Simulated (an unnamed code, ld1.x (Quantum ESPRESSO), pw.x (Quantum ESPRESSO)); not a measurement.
**nitrogen: does the TM potential hold in the solid?**

nitrogen, norm-conserving Troullier–Martins (Kleinman–Bylander form), made with ld1.x (Quantum ESPRESSO) 7.5 (PBEsol, scalar-relativistic). Core [He], reference 2s2 2p3. Waves: 2s (bound): rc 0.95 bohr; 3d channel at 0.25 Ry: rc 2.45 bohr; 2p (bound): rc 2.65 bohr. Local part: the p channel. Core correction: a·sin(br)/r model core inside 0.55 bohr.

Crystal test: diamond N in pw.x 7.5, no spin, 11³ k-points, Fermi–Dirac smearing 0.01 Ry, cutoffs 170/680 Ry. The reference is all-electron LAPW (unnamed code) with the same functional, mesh and smearing; V0 and B0 come from Birch–Murnaghan fits to the pressures at five volumes. Errors are pseudo minus all-electron; Δ is the rms difference of the E(V) curves that follow from these fits, minima aligned, over ±6 % about the mean V0. Mesh and smearing are coarse, so the numbers serve the comparison and aren't converged zero-temperature values; the lattice is a test structure that the element need not adopt. Spin polarisation is left out.

All-electron: a0 = 4.126 Å (V0 = 8.78 Å³/atom), B0 = 167.2 GPa.

Q: How far does the potential miss the all-electron equation of state?

A: converged, but broken (pressure over 100 GPa off). The pressure does not cross zero within the volumes sampled, so no fit is given. The largest radius (2.65 bohr) exceeds half the bond length (1.69 bohr), so the spheres overlap, which is one possible source of error among others. A pressure error of this size marks a broken potential; the numbers have no physical meaning.

```
V (Å³/atom)  P all-electron (GPa)  P pseudo (GPa)
      8.396                  8.01          158.23
      8.617                  3.20          145.65
      8.838                 -1.12          133.60
      9.059                 -4.99          122.13
      9.280                 -8.47          111.29
```

Q: At the middle volume, how do free energy and pressure move when the wave cutoff is lowered (ecutrho kept at four times it)?

A:

```tsv
cutoff (Ry)	shift of F (meV/atom)	shift of P (GPa)
76	+69.8	-0.17
102	+43.0	-1.85
136	+5.2	-0.77
```

Input at the middle volume:

```
&control
  calculation='scf', prefix='x', pseudo_dir='./', outdir='./tmp', tstress=.true., disk_io='none'
/
&system
  ibrav=0, nat=2, ntyp=1, ecutwfc=170, ecutrho=680, nbnd=12,
  occupations='smearing', smearing='fd', degauss=0.01
/
&electrons
  conv_thr=1e-09, mixing_beta=0.4, electron_maxstep=70
/
ATOMIC_SPECIES
N 1.0 N.UPF
CELL_PARAMETERS angstrom
  0.00000000 2.06752768 2.06752768
  2.06752768 0.00000000 2.06752768
  2.06752768 2.06752768 0.00000000
ATOMIC_POSITIONS crystal
N 0.0000 0.0000 0.0000
N 0.2500 0.2500 0.2500
K_POINTS automatic
11 11 11 0 0 0
```

```bash
pw.x < N.scf.in > N.scf.out
```

Lines of the output:

```
Message from routine setup:
     using ibrav=0 with symmetry is DISCOURAGED, use correct ibrav instead
     lattice parameter (alat)  =       5.5254  a.u.
     unit-cell volume          =     119.2836 (a.u.)^3
     number of electrons       =        10.00
     number of Kohn-Sham states=           12
     kinetic-energy cutoff     =     170.0000  Ry
     charge density cutoff     =     680.0000  Ry
     scf convergence threshold =      1.0E-09
     Exchange-correlation= PBESOL
     number of k points=    56  Fermi-Dirac smearing, width (Ry)=  0.0100
     iteration #  1     ecut=   170.00 Ry     beta= 0.40
     total energy              =     -38.49680564 Ry
     estimated scf accuracy    <       0.01016267 Ry
     iteration #  2     ecut=   170.00 Ry     beta= 0.40
     total energy              =     -38.49621008 Ry
     estimated scf accuracy    <       0.00224711 Ry
     iteration #  3     ecut=   170.00 Ry     beta= 0.40
     total energy              =     -38.49643804 Ry
     estimated scf accuracy    <       0.00003800 Ry
     iteration #  4     ecut=   170.00 Ry     beta= 0.40
     total energy              =     -38.49644211 Ry
     estimated scf accuracy    <       0.00000096 Ry
     iteration #  5     ecut=   170.00 Ry     beta= 0.40
     total energy              =     -38.49644232 Ry
     estimated scf accuracy    <       0.00000007 Ry
     iteration #  6     ecut=   170.00 Ry     beta= 0.40
     total energy              =     -38.49644233 Ry
     estimated scf accuracy    <          9.6E-09 Ry
     iteration #  7     ecut=   170.00 Ry     beta= 0.40
     the Fermi energy is     8.6306 ev
!    total energy              =     -38.49644233 Ry
     estimated scf accuracy    <          5.1E-11 Ry
     smearing contrib. (-TS)   =      -0.00421533 Ry
     The total energy is F=E-TS. E is the sum of the following terms:
     one-electron contribution =       0.66680913 Ry
     hartree contribution      =       5.54775247 Ry
     xc contribution           =     -10.23843792 Ry
     ewald contribution        =     -34.46835068 Ry
     convergence has been achieved in   7 iterations
          total   stress  (Ry/bohr**3)                   (kbar)     P=     1336.00
     Message from routine punch:
     Nothing written, as per user request (disk_io='none')
```

The run at the middle volume (56 k-points, 7 iterations) took about 36 s on one core of a shared host (Neoverse-V1, 32 threads, 247 GiB, load 11).
